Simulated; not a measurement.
The guess for CoS was made by a generator: ordered vacancies on the cation sites of cuprite (Cmme, No. 67) (occupants of the shared sites, in ratio, Co: 2, vacant: 2). Lengths were set from tabulated atomic sizes, so they are only a guess.

```cif
data_structure
_symmetry_space_group_name_H-M 'Cmme'
_symmetry_Int_Tables_number 67
_cell_length_a 7.5289
_cell_length_b 7.5289
_cell_length_c 5.3237
_cell_angle_alpha 90.000
_cell_angle_beta 90.000
_cell_angle_gamma 90.000
_cell_volume 301.77
loop_
_atom_site_label
_atom_site_type_symbol
_atom_site_symmetry_multiplicity
_atom_site_Wyckoff_symbol
_atom_site_fract_x
_atom_site_fract_y
_atom_site_fract_z
_atom_site_occupancy
Co1 Co 4 e 0.25000 0.75000 0.00000 1
S1 S 4 g 0.50000 0.75000 0.75000 1
```

All numbers below come from an electronic-structure code, DFT PBE, scalar-relativistic, plane waves, PAW. Cutoff 420 eV, Gaussian smearing, Γ-centred meshes. Cell and atoms relax first on a coarse mesh and then on a finer one. In between, the cell is made exact in the group found at 0.06 Å. In metals the finer mesh still leaves noise of several meV/atom or more. The steps can't lower the symmetry of their start. Collinear spin, starting moments Co 3.0 (×2) μB.

A guess keeps its type if space group and coordination stay and the shape of the cell changes little (axis ratios within about 15 %, angles within 6°); the volume may change.

Problem. Does it keep its structure type, or change into something else?

Solution. It doesn't keep its type. The symmetry stays Cmme (No. 67). The volume per atom shrinks by 46.0 %, from 37.7 to 20.4 Å³. The shortest distance goes from 2.31 Å (Co–S) to 2.13 Å (Co–S). Counting neighbours within 15 % of an atom's shortest distance, the start has Co 2, S 2 and the end Co 4, S 2. In detail, at the end Co is surrounded by 2 S at 2.13 Å and 2 Co at 2.31 Å; S has 2 Co at 2.13 Å.

```xyz
4
Lattice="2.3106 -2.9260 0.0000 2.3106 2.9260 0.0000 0.0000 0.0000 6.0259" Properties=species:S:1:pos:R:3 pbc="T T T"
Co    2.3106    0.0000    0.0000
Co    0.0000    0.0000    0.0000
S     2.3106   -1.4630    4.4816
S     2.3106    1.4630    1.5443
```

The last run used collinear spin, a 12×12×8 mesh (in the run's order of axes) for its 4-atom cell and Gaussian smearing of 0.10 eV. Weakly bound directions are ill-defined at this level, which has no dispersion term. No Hubbard U is applied to the 3d shell of Co. The magnetic state reached may not be the lowest. A structure relaxed within its symmetry needn't be a true minimum.

Wall-clock times with 4 atoms in the input, where recorded: PBE single point, 23 s; PBE cell relaxation (3 runs), 47 s to 7.6 min each. They ran on one thread of Intel Xeon Platinum 8259CL (Skylake/Cascade Lake). Launch command: `dft run input.yaml --threads 1 --pin off --max-ram 2560MiB --backend cpu --events-out ev --progress --plain --runs-dir out`. The times give a sense of scale, and aren't a controlled comparison. The hosts were shared, and the program was a development build.
